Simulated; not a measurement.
# Calculated ³⁹K nuclear quadrupole resonance for K2P2H2O7

Cell: a diffraction structure from the COD whose atoms were relaxed with PBE, the cell held.

Space group P-1 (No. 2); a = 8.1650, b = 8.2280, c = 11.1540 Å, α = 82.63°, β = 84.57°, γ = 88.84°.

```
site  Wyckoff  site symmetry       x       y       z
  K1       2i              1  0.7534  0.2963  0.0525
  K3       2i              1  0.2873  0.1253  0.0751
  K5       2i              1  0.3840  0.2978  0.4292
  K7       2i              1  0.1783  0.7791  0.4516
  H9       2i              1  0.2673  0.4874  0.1796
 H11       2i              1  0.0976  0.4448  0.1433
 H13       2i              1  0.0693  0.1182  0.3344
 H15       2i              1  0.0193  0.2997  0.3184
 P17       2i              1  0.6261  0.0055  0.2976
 P19       2i              1  0.9440  0.8627  0.1971
 P21       2i              1  0.7868  0.5447  0.2863
 P23       2i              1  0.4810  0.7131  0.2164
 O25       2i              1  0.7737  0.9723  0.1927
 O27       2i              1  0.6884  0.0163  0.4179
 O29       2i              1  0.5243  0.1408  0.2382
 O31       2i              1  0.0717  0.9529  0.2507
 O33       2i              1  0.9785  0.8097  0.0742
 O35       2i              1  0.8888  0.7088  0.3013
 O37       2i              1  0.7033  0.4853  0.4089
 O39       2i              1  0.8977  0.4290  0.2215
 O41       2i              1  0.3544  0.5958  0.2825
 O43       2i              1  0.4504  0.8105  0.0977
 O45       2i              1  0.5238  0.8312  0.3160
 O47       2i              1  0.6552  0.6147  0.1907
 O49       2i              1  0.2158  0.4384  0.1160
 O51       2i              1  0.0770  0.2190  0.3732
```

One atom of each set is listed.

Computed with an electronic-structure code: DFT, r2SCAN, plane waves and PAW, scalar-relativistic, 500 eV cutoff, Γ-centred 3×3×2 k-points, Fermi–Dirac smearing 0.02 eV.

³⁹K: I = 3/2, Q = 60.30 mb (year-2017 value). Static lattice, zero field.

Problem. At which frequencies do the ³⁹K NQR lines lie?

Solution. For I = 3/2 there is one line, ν = (|C_Q|/2)(1 + η²/3)^½.

| site | atoms | V_zz (10²¹ V/m²) | C_Q (MHz) | η | line frequencies (MHz) |
| --- | --- | --- | --- | --- | --- |
| K1 | 2 | 1.81 | 2.64 | 0.44 | 1.36 |
| K3 | 2 | 1.00 | 1.46 | 0.65 | 0.783 |
| K5 | 2 | -1.21 | -1.76 | 0.85 | 0.981 |
| K7 | 2 | 1.86 | 2.71 | 0.78 | 1.49 |

Problem. And for K-41 (I = 3/2, Q = 73.40 mb) on K7?

Solution. C_Q scales with Q to 3.30 MHz, with lines at 1.81 MHz.

The largest force is 0.8 eV/Å, so the atoms aren't at the calculated equilibrium and relaxing them would move these values. The entry's hydrogen positions were far off; the other atoms hardly move on relaxation.

Hardware: 4 threads of Arm Neoverse V1 (aarch64; 8 cores open to the job, memory cap 8.0 GiB, no GPU), a shared host with a load of 0.6 a core. Wall time 2.1 min, CPU time 8 min, peak memory 5.2 GiB.
